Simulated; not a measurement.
Method: DFT PBE, scalar-relativistic, plane waves, PAW. All cells share a 420 eV cutoff and Γ-centred k meshes spaced at most about 0.3 Å⁻¹ (about 0.25 or finer for metals, 2π included). No spin polarisation.

Temperature and zero-point effects are left out.

Two forms of Ge4P were relaxed alike.

A.

```yaml
crystal:
  lattice:
    - [1.87230, 1.08097, 7.95231]
    - [-1.87230, 1.08097, 7.95231]
    - [0.00000, -2.16194, 7.95231]
  atoms:
    - { symbol: Ge, position: [0.60632, 0.60632, 0.60632] }
    - { symbol: Ge, position: [0.19593, 0.19593, 0.19593] }
    - { symbol: Ge, position: [0.80407, 0.80407, 0.80407] }
    - { symbol: Ge, position: [0.39368, 0.39368, 0.39368] }
    - { symbol: P, position: [0.00000, 0.00000, 0.00000] }
```

B.

```yaml
crystal:
  lattice:
    - [3.89919, 0.00000, 0.00000]
    - [0.00000, 3.89919, 0.00000]
    - [0.00000, 0.00000, 6.64549]
  atoms:
    - { symbol: Ge, position: [0.50000, 0.00000, 0.29163] }
    - { symbol: Ge, position: [0.00000, 0.50000, 0.70837] }
    - { symbol: Ge, position: [0.50000, 0.00000, 0.70837] }
    - { symbol: Ge, position: [0.00000, 0.50000, 0.29163] }
    - { symbol: P, position: [0.00000, 0.00000, 0.00000] }
```

Problem. Which would you expect to be lower, and how large is the difference?

Solution. A is lower, by 171 meV/atom. A has space group R-3m (No. 166), 19.3 Å³/atom and no gap on its mesh; B has space group P4/mmm (No. 123), 20.2 Å³/atom and no gap. Counting Ge atoms around P (those within 1.25 times the shortest such distance or 1.15 times the sum of covalent radii; the shortest distance is added where it is long for a bond), A has P 6 and B has P 8 from 2.7 Å. A holds Ge–Ge nets (shortest 2.57 Å); in B the shortest Ge–Ge distance is 2.76 Å, near bonding range too. The denser one is the lower, and pressure would at first widen the difference. Even the lower one lies +0.17 eV/atom against the reference forms of the elements (uncorrected), so neither is stable at this level. In A, Ge on its first site is surrounded by 3 P at 2.60 Å and 3 Ge at 2.84 Å; Ge on its second site has 3 Ge at 2.57 Å and 3 Ge at 2.84 Å; P has 6 Ge at 2.60 Å. In B, Ge has 2 P at 2.75 Å and 5 Ge at 2.76–2.77 Å; P has 8 Ge at 2.75 Å. Both come from invented guesses.

Cells relaxed within their symmetry can be saddle points.
